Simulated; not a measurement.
Polymorphs of Mg2ZnS3

Method: DFT PBE, scalar-relativistic, plane waves, PAW. Settings: cutoff 420 eV, Γ-centred meshes spaced at most about 0.3 Å⁻¹, and about 0.25 Å⁻¹ or finer for metals (2π included), Gaussian smearing. No spin polarisation.

Formation energies are uncorrected and refer to the elements' standard structures at the same level.

Temperature and zero-point effects are left out. Only the structures computed here compete, so a lower one can exist. No dispersion correction is applied, so the spacing and binding between layers, chains or molecules are poorly described (P-4m2), and this can change margins and order among such cells. Kohn–Sham gaps at this level usually fall short of measured ones. The zero gap of P-4m2, P4/mmm, P6/mmm may come from the functional, which often closes small gaps. The reference form of S is held partly by dispersion forces, which this level lacks.

Invented guesses were relaxed alike, and ends that match in structure were merged. ΔE counts from the first row. Coordination counts S atoms around Mg and Zn (those within 1.25 times the shortest such distance or 1.15 times the sum of covalent radii, 1.27 where that leaves under three; a plus sign parts nearer from farther groups; the shortest distance is added where it exceeds 1.18 times the sum of covalent radii; a slash parts the counts of unlike sites). The ends were matched against large subsets of the Crystallography Open Database and the Materials Project, so a missing match doesn't prove that a structure is unreported.

```tsv
#	reached from	type and space group	atoms	Å³/atom	coordination	ΔE (meV/atom)	gap on mesh (eV)	in databases
1	a cell proposed by chemical analogy	Cmc2_1 (No. 36)	12	22.1	Mg 4, Zn 4	0	2.97	no match
2	Mg and Zn ordered on wurtzite sites	P31m (No. 157)	12	22.1	Mg 4, Zn 4	3	2.81	no match
3	a cell proposed by chemical analogy	Imm2 (No. 44)	6	22.1	Mg 4, Zn 4	7	2.85	no match
4	Mg and Zn ordered on zinc blende sites	I-4m2 (No. 119)	6	22.1	Mg 4, Zn 4	7	2.78	no match
5	a relaxed cell, shaken at random and relaxed again	Cm (No. 8)	6	19.7	Mg 3+2/5, Zn 4	70	1.99	no match
6	a cell proposed by chemical analogy	R3m (No. 160)	6	19.2	Mg 3+3, Zn 1+3	72	2.06	no match
7	Mg and Zn ordered on rock salt sites	I4/mmm (No. 139)	6	17.5	Mg 6, Zn 6	103	1.27	no match
8	a cell proposed by chemical analogy	Immm (No. 71)	6	17.5	Mg 6, Zn 6	105	1.41	no match
9	Mg and Zn ordered on rock salt sites	P-3m1 (No. 164)	6	17.5	Mg 6, Zn 6	106	1.57	no match
10	Hf2GaSb3 type (P-4m2)	P-4m2 (No. 115)	6	24.1	Mg 5, Zn 4	281	0.00	no match
11	Nd2In3Cu type (Pmm2)	Pmm2 (No. 25)	6	19.9	Mg 6/4+4, Zn 3	372	0.17	no match
12	random cell	P4/mmm (No. 123)	6	22.5	Mg 1+4, Zn 2	546	0.00	no match
13	NdGa2Pt3 type (P6/mmm)	P6/mmm (No. 191)	6	21.6	Mg 6, Zn 12 from 3.7 Å	841	0.00	no match
14	random cell	P31m (No. 157)	6	31.4	Mg 3/12 from 4.7 Å, Zn 3	1431	0.00	no match
```

The lowest: Space group Cmc2_1 (No. 36), orthorhombic, a = 11.955 Å, b = 6.901 Å, c = 6.434 Å. Around Mg lie 4 S at 2.46–2.47 Å; Zn is surrounded by 4 S at 2.36–2.37 Å; S on a site of symmetry m is surrounded by 2 Zn at 2.36–2.37 Å and 2 Mg at 2.46 Å; S on a site of symmetry 1 has 1 Zn at 2.37 Å and 3 Mg at 2.46–2.47 Å. Its energy over the elements is −1.226 eV/atom. It lies below the elements, which doesn't yet make it stable against other compounds or structures. An observed structure of this formula, if there is one, may be missing.

```xyz
12
Lattice="5.9777 -3.4503 0.0000 5.9777 3.4503 0.0000 0.0000 0.0000 6.4342" Properties=species:S:1:pos:R:3 pbc="T T T"
Mg    4.0042    1.1639    0.0241
Mg    7.9512    1.1639    0.0241
Mg    7.9512   -1.1639    3.2412
Mg    4.0042   -1.1639    3.2412
Zn    5.9777   -2.3231    0.0311
Zn    5.9777    2.3231    3.2482
S     5.9777    2.3749    5.6172
S     4.0462   -1.1838    5.7092
S     7.9092   -1.1838    5.7092
S     5.9777   -2.3749    2.4002
S     4.0462    1.1838    2.4921
S     7.9092    1.1838    2.4921
```

The second: Space group P31m (No. 157), trigonal, a = 6.895 Å, c = 6.449 Å. Mg on a site of symmetry m is surrounded by 4 S at 2.44–2.48 Å; Mg on a site of symmetry 3m has 4 S at 2.46–2.49 Å; Zn has 4 S at 2.36–2.39 Å; around S on a site of symmetry m lie 2 Zn at 2.39 Å and 2 Mg at 2.48–2.49 Å; 2 more sites not described. Counting S atoms around Mg and Zn, the first and the second both have Mg 4, Zn 4. Shaken at random and relaxed again, row 2 came back. Cells without such a test can be saddle points. Some types were kept out of the candidates beforehand, so the set may lack a known form.
